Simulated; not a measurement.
Level of theory: DFT PBE, scalar-relativistic, plane waves, PAW, and for the lanthanide a 4f-in-core norm-conserving potential. All cells share a 690 eV cutoff and Γ-centred k meshes spaced at most about 0.3 Å⁻¹ (about 0.25 or finer for metals, 2π included). No spin polarisation.

These are static total energies at zero pressure.

Question: Order these relaxed structures of Tb₃Si₂F by energy, lowest first, with the energy over the lowest of them.
1.

```
CELL_PARAMETERS angstrom
7.46510 0.00000 0.00000
-3.73255 6.46497 0.00000
0.00000 0.00000 3.77868
ATOMIC_POSITIONS crystal
Tb 0.50000 0.00000 0.50000
Tb 0.00000 0.50000 0.50000
Tb 0.50000 0.50000 0.50000
Si 0.66667 0.33333 0.00000
Si 0.33333 0.66667 0.00000
F 0.00000 0.00000 0.00000
```

2.

```
CELL_PARAMETERS angstrom
7.20565 0.00000 0.00000
-3.60282 6.24027 0.00000
0.00000 0.00000 3.94339
ATOMIC_POSITIONS crystal
Tb 0.50000 0.00000 0.00000
Tb 0.00000 0.50000 0.00000
Tb 0.50000 0.50000 0.00000
Si 0.33333 0.66667 0.50000
Si 0.66667 0.33333 0.50000
F 0.00000 0.00000 0.00000
```

3.

```
CELL_PARAMETERS angstrom
4.72716 0.00000 0.00000
-2.36358 4.09384 0.00000
0.00000 0.00000 10.82612
ATOMIC_POSITIONS crystal
Tb 0.00000 0.00000 0.19880
Tb 0.00000 0.00000 0.80120
Tb 0.00000 0.00000 0.50000
Si 0.33333 0.66667 0.50000
Si 0.66667 0.33333 0.50000
F 0.00000 0.00000 0.00000
```

Answer: 2 (0 meV/atom), 1 (133 meV/atom), 3 (655 meV/atom). Forms: cell 2 P6/mmm; cell 1 P6/mmm; cell 3 P6/mmm. All come from invented guesses.

Cells relaxed within their symmetry can be saddle points. Some candidate types were left out of the draw beforehand, so a known form may be missing.

The lanthanide is trivalent by construction, without f bands, f moments or other valences.
